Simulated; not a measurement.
# Zr$_{2}$Ge$_{2}$Te$_{8}$P, a cell with a point defect

```xyz
13
Lattice="4.1157 -0.0318 -0.0123 2.1215 -8.2122 -0.0281 0.0340 -0.0303 -11.3731" Properties=species:S:1:pos:R:3 pbc="T T T"
Zr    2.1360   -2.5143   -2.5991
Zr    4.1751   -5.7809   -8.3207
Ge    2.1082   -4.4632   -0.4755
Ge    4.1415   -3.7753   -6.0937
Te    4.1394   -0.3074   -2.9000
Te    2.1552   -7.9817   -8.6466
Te    4.1291   -1.6279   -0.4561
Te    2.1327   -6.5993   -6.1622
Te    4.1456   -4.5905   -3.4959
Te    2.1251   -3.6438   -9.1334
Te    2.0742   -1.9301   -5.6922
Te    4.2050   -6.2924  -11.3766
P     1.8795   -0.4580  -10.3377
```

Method: r2SCAN, no spin polarisation; PAW, plane waves to 500 eV, 5×3×2 (shifted by 0.5, 0, 0.5 steps) mesh, fermi-dirac occupations (width 0.1 eV), atoms fixed. The cell carries a charge of +1 e on a uniform background.

**Question.** Which atom feels the largest force, and which way?

**Answer.** The largest is on Te7: 1.26 eV/Å, components (0.27, -0.89, -0.85). It makes 123° with the line to a nearest neighbour, P13 at 2.63 Å.

**Question.** Metal or insulator?

**Answer.** Counting bands on this mesh leaves a gap of 0.16 eV, but it is narrow, so a finer mesh and a narrower smearing would have to settle it.

**Question.** How is the charge shared?

**Answer.** Bader charges in e: Zr +1.72, Ge +0.25 to +0.28, Te -0.62 to -0.17, P -0.11. In the mean Zr gives up most and Te takes most.

Origin: a cell with a point defect, so it need not be a known compound. Caveats: the k mesh is coarse if the cell is a metal; charged cell with a uniform background; the gap is not wide against the smearing.

The run behind this (13 atoms in its input) took 5.5 min on 2 threads (processor not recorded). The program was a development build.
